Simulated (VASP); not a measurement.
# MgSe in VASP: one cell, several levels of theory, part 2 of 2

VASP 6.6.1, plane waves, PAW. Earlier steps stand in the parts before.

## (3) r2SCAN

INCAR

```
ENCUT = 520.000000
SIGMA = 0.010000
EDIFF = 1.00e-07
ALGO = Normal
METAGGA = R2SCAN
PREC = Accurate
IBRION = -1
ISIF = 2
ISMEAR = 0
NBANDS = 11
NELM = 120
NSW = 0
LASPH = .TRUE.
LCHARG = .TRUE.
LELF = .TRUE.
LWAVE = .FALSE.
LREAL = .FALSE.
```

KPOINTS

```
KPOINTS created by Atomic Simulation Environment
0
Gamma
8 8 8
0 0 0
```

KPOINTS_OPT

```
special points
7
Reciprocal
0.0000000000 0.0000000000 0.0000000000 1
0.5000000000 0.0000000000 0.5000000000 1
0.6250000000 0.2500000000 0.6250000000 1
0.3750000000 0.3750000000 0.7500000000 1
0.5000000000 0.5000000000 0.5000000000 1
0.5000000000 0.2500000000 0.7500000000 1
0.5000000000 0.5000000000 0.0000000000 1
```

POSCAR

```
Mg Se
 1.0000000000000000
     0.0000000000000000    2.7362693763000001    2.7089066824999999
     2.7362693763000001    0.0000000000000000    2.7089066824999999
     2.7362693763000001    2.7362693763000001    0.0000000000000000
 Mg  Se
   1   1
Cartesian
  0.0000000000000000  0.0000000000000000  0.0000000000000000
  2.7362693763000001  2.7362693763000001  2.7089066824999999
```

Command:

```sh
> mpirun -np 1 vasp_std
```

Standard output, without the iteration lines:

```text
POSCAR found type information on POSCAR MgSe
 POSCAR found :  2 types and       2 ions
 -----------------------------------------------------------------------------
|                                                                             |
|                                                                             |
|     You enforced a specific xc type in the INCAR file but a different       |
|     I HOPE YOU KNOW WHAT YOU ARE DOING!                                     |
|                                                                             |
 -----------------------------------------------------------------------------

 LDA part: xc-table for (None), standard interpolation
 POSCAR, INCAR and KPOINTS ok, starting setup
 FFT: planning ... GRIDC
 FFT: planning ... GRID_SOFT
 FFT: planning ... GRID
 WAVECAR not read
 entering main loop
 Start KPOINTS_OPT (optional k-point list driver)
k-point batch [1-7\7]
```

OSZICAR:

```text
N       E                     dE             d eps       ncg     rms          rms(c)
DAV:   1     0.918070974077E+01    0.91807E+01   -0.36215E+03  1346   0.609E+02
DAV:   2    -0.211883155146E+02   -0.30369E+02   -0.28427E+02  1565   0.975E+01
DAV:   3    -0.227146290518E+02   -0.15263E+01   -0.15244E+01  1634   0.237E+01
DAV:   4    -0.227224041674E+02   -0.77751E-02   -0.77748E-02  1495   0.197E+00
DAV:   5    -0.227224586133E+02   -0.54446E-04   -0.54446E-04  1608   0.163E-01    0.341E+00
DAV:   6    -0.213913127333E+02    0.13311E+01   -0.83679E-01  1343   0.471E+00    0.248E+00
DAV:   7    -0.213765740794E+02    0.14739E-01   -0.21186E-01  1451   0.223E+00    0.102E+00
DAV:   8    -0.213789299699E+02   -0.23559E-02   -0.73651E-03  1458   0.608E-01    0.160E-01
DAV:   9    -0.213788707047E+02    0.59265E-04   -0.15224E-03  1517   0.191E-01    0.109E-01
DAV:  10    -0.213788663915E+02    0.43132E-05   -0.55202E-05  1501   0.487E-02    0.166E-02
DAV:  11    -0.213788649384E+02    0.14531E-05   -0.19116E-05  1466   0.213E-02    0.223E-03
DAV:  12    -0.213788649230E+02    0.15322E-07   -0.28984E-07  1599   0.364E-03
   1 F= -.21378865E+02 E0= -.21378865E+02  d E =-.184469E-60
       N       E                     dE             ncg
DAV:   1     0.812789539020E+03   -0.17143E+04      162
DAV:   2     0.603227243751E+03   -0.20956E+03      201
DAV:   3     0.596017354686E+03   -0.72099E+01      187
DAV:   4     0.595979597195E+03   -0.37757E-01      200
DAV:   5     0.595979328352E+03   -0.26884E-03      200
DAV:   6     0.595979324664E+03   -0.36883E-05      189
DAV:   7     0.595979324610E+03   -0.53901E-07      203
```

Parts of OUTCAR:

```text
k-points           NKPTS =     59   k-points in BZ     NKDIM =     59   number of bands    NBANDS=     11

   NELECT =       8.0000    total number of electrons

   dimension x,y,z NGX =    30 NGY =   30 NGZ =   30
   dimension x,y,z NGXF=    60 NGYF=   60 NGZF=   60

  energy-cutoff  :      520.00
  volume of cell :       40.56
      direct lattice vectors                 reciprocal lattice vectors
     0.000000000  2.736269376  2.708906682    -0.182730547  0.182730547  0.184576310
     2.736269376  0.000000000  2.708906682     0.182730547 -0.182730547  0.184576310
     2.736269376  2.736269376  0.000000000     0.182730547  0.182730547 -0.184576310

 k-points in reciprocal lattice and weights: KPOINTS created by Atomic Simulation Env
   0.00000000  0.00000000  0.00000000       0.002
   0.12500000  0.00000000  0.00000000       0.016
   0.25000000  0.00000000  0.00000000       0.016
   0.37500000  0.00000000  0.00000000       0.016
   0.50000000  0.00000000  0.00000000       0.008
   0.12500000  0.12500000  0.00000000       0.004
   0.25000000  0.12500000  0.00000000       0.016
   0.37500000  0.12500000  0.00000000       0.016
[... 51 more k-points ...]

 E-fermi :   3.0848

 k-point     1 :       0.0000    0.0000    0.0000
  band No.  band energies     occupation
      1     -10.4239      2.00000
      2       2.9197      2.00000
      3       2.9712      2.00000
      4       2.9712      2.00000
      5       6.4368      0.00000
      6      10.9474      0.00000
      7      10.9474      0.00000
      8      11.0467      0.00000
      9      13.4434      0.00000
     10      13.5985      0.00000
     11      14.9353      0.00000

 k-point     2 :       0.1250    0.0000    0.0000
  band No.  band energies     occupation
      1     -10.2866      2.00000
      2       1.8067      2.00000
      3       2.8390      2.00000
      4       2.8608      2.00000
      5       7.3287      0.00000
      6      10.7067      0.00000
      7      11.1770      0.00000
      8      11.2590      0.00000
      9      12.5466      0.00000
     10      12.6527      0.00000
     11      14.7646      0.00000

 k-point     3 :       0.2500    0.0000    0.0000
  band No.  band energies     occupation
      1      -9.9190      2.00000
      2      -0.0149      2.00000
      3       2.6208      2.00000
      4       2.6236      2.00000
      5       7.8306      0.00000
      6      10.5966      0.00000
      7      10.7190      0.00000
      8      11.5202      0.00000
      9      13.2462      0.00000
     10      13.2511      0.00000
     11      13.9803      0.00000

 k-point     4 :       0.3750    0.0000    0.0000
  band No.  band energies     occupation
      1      -9.4807      2.00000
      2      -1.4520      2.00000
      3       2.4102      2.00000
      4       2.4340      2.00000
      5       7.5997      0.00000
      6       9.8703      0.00000
      7       9.9832      0.00000
      8      12.6593      0.00000
      9      14.2416      0.00000
     10      15.2509      0.00000
     11      15.2906      0.00000

 k-point     5 :       0.5000    0.0000    0.0000
  band No.  band energies     occupation
      1      -9.2689      2.00000
      2      -2.0114      2.00000
      3       2.3298      2.00000
      4       2.3615      2.00000
      5       7.4742      0.00000
      6       9.6115      0.00000
      7       9.7198      0.00000
      8      12.6074      0.00000
      9      15.4621      0.00000
     10      17.8798      0.00000
     11      17.9473      0.00000

 k-point     6 :       0.1250    0.1250    0.0000
  band No.  band energies     occupation
      1     -10.2382      2.00000
      2       1.8258      2.00000
      3       2.6046      2.00000
      4       2.6046      2.00000
      5       7.7235      0.00000
      6      10.0377      0.00000
      7      11.3335      0.00000
      8      11.6668      0.00000
      9      11.6668      0.00000
     10      13.7185      0.00000
     11      15.6724      0.00000

 k-point     7 :       0.2500    0.1250    0.0000
  band No.  band energies     occupation
      1      -9.9456      2.00000
      2       0.4645      2.00000
      3       2.2889      2.00000
      4       2.3710      2.00000
      5       8.3850      0.00000
      6       9.8677      0.00000
      7      10.2435      0.00000
      8      11.7349      0.00000
      9      12.8614      0.00000
     10      14.1145      0.00000
     11      15.4097      0.00000

 k-point     8 :       0.3750    0.1250    0.0000
  band No.  band energies     occupation
      1      -9.5244      2.00000
      2      -0.9746      2.00000
      3       2.0182      2.00000
      4       2.0940      2.00000
      5       8.1622      0.00000
      6       9.4729      0.00000
      7      10.8731      0.00000
      8      11.4056      0.00000
      9      14.1371      0.00000
     10      15.5616      0.00000
     11      16.0049      0.00000

 k-point     9 :       0.5000    0.1250    0.0000
  band No.  band energies     occupation
      1      -9.2236      2.00000
      2      -1.7799      2.00000
      3       1.6853      2.00000
      4       2.1015      2.00000
      5       8.0485      0.00000
      6       9.1733      0.00000
      7      10.2330      0.00000
      8      13.3570      0.00000
      9      14.2701      0.00000
     10      16.7751      0.00000
     11      17.7295      0.00000

 k-point    10 :      -0.3750    0.1250    0.0000
  band No.  band energies     occupation
      1      -9.2987      2.00000
      2      -1.5857      2.00000
      3       1.5382      2.00000
      4       2.3053      2.00000
      5       8.2589      0.00000
      6       9.3037      0.00000
      7      10.0419      0.00000
      8      13.2340      0.00000
      9      14.7907      0.00000
     10      14.9682      0.00000
     11      17.1989      0.00000

 k-point    11 :      -0.2500    0.1250    0.0000
  band No.  band energies     occupation
      1      -9.6789      2.00000
      2      -0.5017      2.00000
      3       1.6666      2.00000
      4       2.6174      2.00000
      5       8.6007      0.00000
      6       9.9553      0.00000
      7      10.3546      0.00000
      8      11.3469      0.00000
      9      12.8489      0.00000
     10      15.2381      0.00000
     11      15.9668      0.00000

[... the tables of k-points 12 to 59 left out ...]

  Total        0.0194053      0.0194053      0.2544208      0.0000000      0.0000000      0.0000000
  in kB        0.7664597      0.7664597     10.0489682      0.0000000      0.0000000      0.0000000
  external PRESSURE =       3.8606292 kB  Pullay stress =       0.0000000 kB

 POSITION                                       TOTAL-FORCE (eV/Angst)
 -----------------------------------------------------------------------------------
      0.00000      0.00000      0.00000        -0.000000     -0.000000     -0.000000
      2.73627      2.73627      2.70891         0.000000      0.000000      0.000000
 -----------------------------------------------------------------------------------
    total drift:                               -0.000000     -0.000000      0.000000

  FREE ENERGIE OF THE ION-ELECTRON SYSTEM (eV)
  ---------------------------------------------------
  free  energy   TOTEN  =       -21.3788649230 eV

  energy  without entropy=      -21.3788649230  energy(sigma->0) =      -21.37886492
```

Hardware: 1 MPI rank of Intel Xeon Platinum 8488C, shared host.

The levels at the points of KPOINTS_OPT are read from vasprun.xml.

Near the gap, in eV above the top of the last filled band v; c is the band after it:

```csv
point,v−1,v,c,c+1
Γ,0.00,0.00,3.47,7.98
X,-1.86,-1.77,2.46,4.53
U,-3.35,-1.47,3.68,6.93
K,-3.34,-1.51,3.62,6.85
L,-0.64,-0.61,4.50,6.64
W,-3.37,-2.50,5.11,7.68
```

r2SCAN gives an indirect gap of 2.41 eV, from Γ to (0.50, 0.50, 0.00); the least direct gap is 3.47 eV. Pressure: 0.39 GPa; the forces vanish within 0.01 eV/Å.

The maps below are laid out on this run's own conventional cell (a, b, c = 3.870, 3.870, 5.418 Å).

Density in a lattice plane of the grid's cell (edges 3.87 and 5.42 Å, at 0.000 of the third edge), which holds Mg and Se.

Ten even steps from '0' (-0.37 e/Å³) to '9' (0.84 e/Å³):
```
333333333333333333
333333333333333333
333333333333333333
444333333333333344
554443333333334445
766544333333344566
998754433333445789
999975433333457999
458986543334568985
027996543334569972
458986543334568985
999975433333457999
998754433333445789
766544333333344566
554443333333334445
444333333333333344
333333333333333333
333333333333333333
333333333333333333
333333333333333333
```
Columns run along the first of these edges and rows up along the second, over one cell in 18 and 20 even steps from the bottom left corner. Atoms in the plane (fractional): Mg at (0.00, 0.00), Se at (0.00, 0.50).

ELF in the same plane.

Values, 12 rows by 8 columns:
```
0.03 0.02 0.08 0.08 0.07 0.08 0.08 0.02
0.53 0.29 0.09 0.05 0.04 0.05 0.09 0.29
0.83 0.73 0.34 0.06 0.02 0.06 0.34 0.73
0.87 0.85 0.70 0.25 0.04 0.25 0.70 0.85
0.70 0.82 0.83 0.48 0.08 0.48 0.83 0.82
0.33 0.72 0.85 0.56 0.10 0.56 0.85 0.72
0.70 0.82 0.83 0.48 0.08 0.48 0.83 0.82
0.87 0.85 0.70 0.25 0.04 0.25 0.70 0.85
0.83 0.73 0.34 0.06 0.02 0.06 0.34 0.73
0.53 0.29 0.09 0.05 0.04 0.05 0.09 0.29
0.03 0.02 0.08 0.08 0.07 0.08 0.08 0.02
0.00 0.01 0.09 0.11 0.09 0.11 0.09 0.01
```
Columns run along the first of these edges and rows up along the second, over one cell in 8 and 12 even steps from the bottom left corner. Atoms in the plane (fractional): Mg at (0.00, 0.00), Se at (0.00, 0.50).

Both are smooth fields of the valence electrons: close to the nuclei they are not physical.

Maxima of ELF outside the ion cores: 0.88 in the shell around Se, 1.0 Å from Se.

## (4) Results

This closing draws on all 2 parts.

| level | gap (eV) | pressure (GPa) | unnamed code: gap (eV) | unnamed code: pressure (GPa) |
| --- | --- | --- | --- | --- |
| PBE | 1.75 | 1.80 | 1.78 | 1.92 |
| r2SCAN | 2.41 | 0.39 | 2.45 | 0.68 |

What this shows: The gap runs from 1.75 eV (PBE) to 2.41 eV (r2SCAN). The pressure is highest with PBE (1.8 GPa) and lowest with r2SCAN (0.4 GPa), which orders the cells that they would relax to. The two programs agree on the gap within 0.05 eV, far less than the spread between functionals. The two codes have different PAW datasets and cutoffs. VASP's cell holds 8 valence electrons and the unnamed code's 26.

Wall times with 2 atoms in the input: PBE single point, 31 s; r2SCAN single point, 1.7 min. They ran on one MPI rank of Intel Xeon Platinum 8488C. Each time covers all that its run computed. The machines were shared with other jobs, which can slow a run.
